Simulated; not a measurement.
Method: DFT PBE, scalar-relativistic, plane waves, PAW. Settings: cutoff 420 eV, Γ-centred meshes spaced at most about 0.3 Å⁻¹, and about 0.25 Å⁻¹ or finer for metals (2π included), Gaussian smearing. Spin is collinear in cells that carry moments; the others ran without spin or lost their moments.

Each guess is relaxed in cell and atoms at zero pressure, on a coarse mesh first where it starts far from rest and then on a converged one. The steps can't lower the symmetry of the start, but it can rise. Energies are static (0 K, no zero-point motion).

Two unrelaxed guesses for Ti₃N₂O:

A. (collinear spin from parallel moments)

```
CELL_PARAMETERS angstrom
2.96620 0.00000 0.00000
-1.48310 2.56881 0.00000
0.00000 0.00000 9.50545
ATOMIC_POSITIONS crystal
Ti 0.66667 0.33333 0.83333
Ti 0.66667 0.33333 0.16667
Ti 0.66667 0.33333 0.50000
N 0.00000 0.00000 0.33333
N 0.00000 0.00000 0.66667
O 0.00000 0.00000 0.00000
```

B. (collinear spin from parallel moments)

```
CELL_PARAMETERS angstrom
3.24414 0.00000 0.00000
-1.62207 2.80951 0.00000
0.00000 0.00000 7.94649
ATOMIC_POSITIONS crystal
Ti 0.33333 0.66667 0.66667
Ti 0.66667 0.33333 0.33333
Ti 0.00000 0.00000 0.00000
N 0.33333 0.66667 0.16667
N 0.66667 0.33333 0.83333
O 0.00000 0.00000 0.50000
```

Question: Do they relax into the same structure? If not, which is lower?

Answer: No. B ends lower, by 181 meV/atom. A: P-6m2 at 12.1 Å³/atom → P-6m2 at 9.9 Å³/atom; B: P-3m1 at 12.1 Å³/atom → P-3m1 at 9.7 Å³/atom. Counting N or O atoms around Ti (for each partner element, those within 1.25 times its shortest distance or 1.15 times the sum of covalent radii, where it is the nearest in units of that sum or under 1.3), the end of A and the end of B both have Ti 6. End of A. Conventional cell: a = 2.885 Å, c = 8.208 Å. Ti on a site of symmetry -6m2 has 6 N at 2.17 Å, 2 Ti at 2.68 Å and 6 Ti at 2.89 Å; N has 6 Ti at 2.11–2.17 Å and 1 O at 2.72 Å; O has 6 Ti at 2.19 Å, 2 N at 2.72 Å and 6 O at 2.89 Å; 1 more site not described. End of B. Conventional cell: a = 3.004 Å, c = 7.455 Å. Ti on a site of symmetry 3m has 3 N at 2.07 Å and 3 O at 2.20 Å; N has 6 Ti at 2.07–2.13 Å; O has 6 Ti at 2.20 Å; 1 more site not described.

Ends held by symmetry can be saddle points. Another magnetic order may lie lower.
